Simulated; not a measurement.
**CsH: the band gap up the ladder of functionals**

An exercise on one series of results from a longer session: the logs are not shown, and one member is left open.

Program: an electronic-structure code. PAW datasets, plane waves. The values are computed, spin-unpolarised, and not measurements.

## The cell

The cell was relaxed beforehand with r2SCAN.

Space group Fm-3m (No. 225), cubic; a = 6.379 Å in the conventional setting, 32.44 Å³ an atom. Cs has 6 H at 3.19 Å; H has 6 Cs at 3.19 Å.

As a file:

```cif
data_structure
_symmetry_space_group_name_H-M 'Fm-3m'
_symmetry_Int_Tables_number 225
_cell_length_a 6.3785
_cell_length_b 6.3785
_cell_length_c 6.3785
_cell_angle_alpha 90.000
_cell_angle_beta 90.000
_cell_angle_gamma 90.000
_cell_volume 259.52
loop_
_atom_site_label
_atom_site_type_symbol
_atom_site_symmetry_multiplicity
_atom_site_Wyckoff_symbol
_atom_site_fract_x
_atom_site_fract_y
_atom_site_fract_z
_atom_site_occupancy
Cs1 Cs 4 a 0.00000 0.00000 0.00000 1
H1 H 4 b 0.50000 0.00000 0.00000 1
```

The first run:

input.yaml

```yaml
crystal:
  lattice:
    - [0.0, 3.1892703944, 3.1892703944]
    - [3.1892703944, 0.0, 3.1892703944]
    - [3.1892703944, 3.1892703944, 0.0]
  atoms:
    - { symbol: Cs, position: [0.0, 0.0, 0.0] }
    - { symbol: H, position: [0.5, 0.5, 0.5] }
kpoints:
  mp_grid: { grid: [8, 8, 8] }
  band_path:
    path:
      - [[0.0, 0.0, 0.0], [0.5, 1.048464847167e-35, 0.5], [0.625, 0.25, 0.625]]
      - [[0.375, 0.375, 0.75], [0.0, 0.0, 0.0], [0.5, 0.5, 0.5], [0.5, 0.25, 0.75], [0.5, 1.048464847167e-35, 0.5]]
    npoints: 10
hamiltonian:
  xc: pbe
scf:
  occupations: { method: fermi_dirac, width: 0.02 }
  n_extra_bands: 4
output:
  forces: true
  stress: true
  eigenvalues: true
```

Run with:

```console
$ dft run input.yaml --threads 2 --pin off --max-ram 2211MiB --backend cpu --events-out ev --progress --plain --runs-dir out
```

Steps of the session up to this table: PBE bands along the symmetry lines; Single point with r2SCAN; Single point with HSE06; PBE+SOC; PBE0 at the same geometry; Single point with LDA; G0W0 on PBE; DDH-PBE0 at the same geometry; HSE06+SOC; Single point with Hartree-Fock; r2SCANh.

One table of the session follows, with a row left open; its other results are not shown here.

| level | gap (eV) |
| --- | --- |
| PBE | 2.33 |
| r2SCAN | ? |
| HSE06 | 3.26 |
| PBE+SOC | 2.33 |
| PBE0 | 3.97 |
| LDA | 1.96 |
| G0W0@PBE (193 empty bands) | 4.17 |
| G0W0@PBE (480 empty bands) | 4.23 |
| DDH-PBE0 | 4.49 |
| HSE06+SOC | 3.26 |
| Hartree-Fock | 9.33 |
| r2SCANh | 3.26 |

Q: Estimate the row for r2SCAN from the others.

The run gave: gap (eV): 2.68. In the column «gap (eV)» it lies between PBE+SOC (2.33) and HSE06 (3.26).

Meshes: PBE 8×8×8, r2SCAN 8×8×8, HSE06 6×6×6, PBE+SOC 8×8×8, PBE0 6×6×6, LDA 8×8×8, DDH-PBE0 6×6×6, HSE06+SOC 4×4×4, Hartree-Fock 6×6×6, r2SCANh 6×6×6

Against G0W0@PBE, PBE is short by 1.90 eV, at 55 % of it, and r2SCAN 63 %. PBE0 lies 0.71 eV above HSE06, which differs from it by screening the long-range exchange. Hartree-Fock lies above G0W0@PBE by 5.1 eV. G0W0 here is at a finite number of bands, screening cutoff and k mesh, not at the basis limit.

Limits of these values: Warnings in the runs' records: stress scf threshold loose, stress exchange threshold loose.

Cost: 12 timed runs behind this (inputs of 2 atoms) needed 1.8 s to 4.7 min of wall time each (median 1.8 min), on 2 threads (processor not recorded). Among them: LDA single point, 1.8 s; PBE band structure, 2.4 s; r2SCAN single point, 4.9 s; HSE06 single point, 1.8 min; PBE0 single point, 1.8 min; r2SCANh single point, 2.8 min. This isn't a like-for-like benchmark. The program was a development build.
